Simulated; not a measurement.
Computed with DFT PBE, scalar-relativistic, plane waves, PAW. Settings: cutoff 420 eV, Γ-centred meshes spaced at most about 0.3 Å⁻¹, and about 0.25 Å⁻¹ or finer for metals (2π included), Gaussian smearing. No spin polarisation.

All energies are static (0 K, no zero-point motion).

Two forms of CdHg3Se4 were relaxed alike.

A. Space group P-4m2 (No. 115), tetragonal, a = 4.420 Å, c = 12.465 Å. Cd has 4 Se at 2.69 Å; around Hg on a site of symmetry 2mm lie 4 Se at 2.71 Å; Hg on a site of symmetry -4m2 is surrounded by 4 Se at 2.71 Å; Se on its first site has 4 Hg at 2.71 Å; Se on its second site is surrounded by 2 Cd at 2.69 Å and 2 Hg at 2.71 Å.

B. Space group I-42m (No. 121), tetragonal, a = 6.244 Å, c = 12.491 Å. Cd is surrounded by 4 Se at 2.69 Å; Hg on a site of symmetry -4 is surrounded by 4 Se at 2.71 Å; Hg on a site of symmetry -42m is surrounded by 4 Se at 2.71 Å; Se is surrounded by 1 Cd at 2.69 Å and 3 Hg at 2.71 Å.

Task: Which arrangement of the elements on these sites is preferred, and by what margin?

Result: They are level within the accuracy (under 1 meV/atom apart). The two share one framework of sites and differ in which element sits where. A has Cd and Hg ordered on zinc blende sites, space group P-4m2 (No. 115), 30.4 Å³/atom and no gap on its mesh; B has Cd and Hg ordered on zinc blende sites, space group I-42m (No. 121), 30.4 Å³/atom and no gap. Counting Se atoms around Cd and Hg (those within 1.25 times the shortest such distance or 1.15 times the sum of covalent radii), A and B both have Cd 4, Hg 4. Both come from invented guesses.

For metals, differences of a few meV/atom aren't resolved. These runs have no spin–orbit coupling, which can matter for Hg. Cells relaxed within their symmetry can be saddle points.
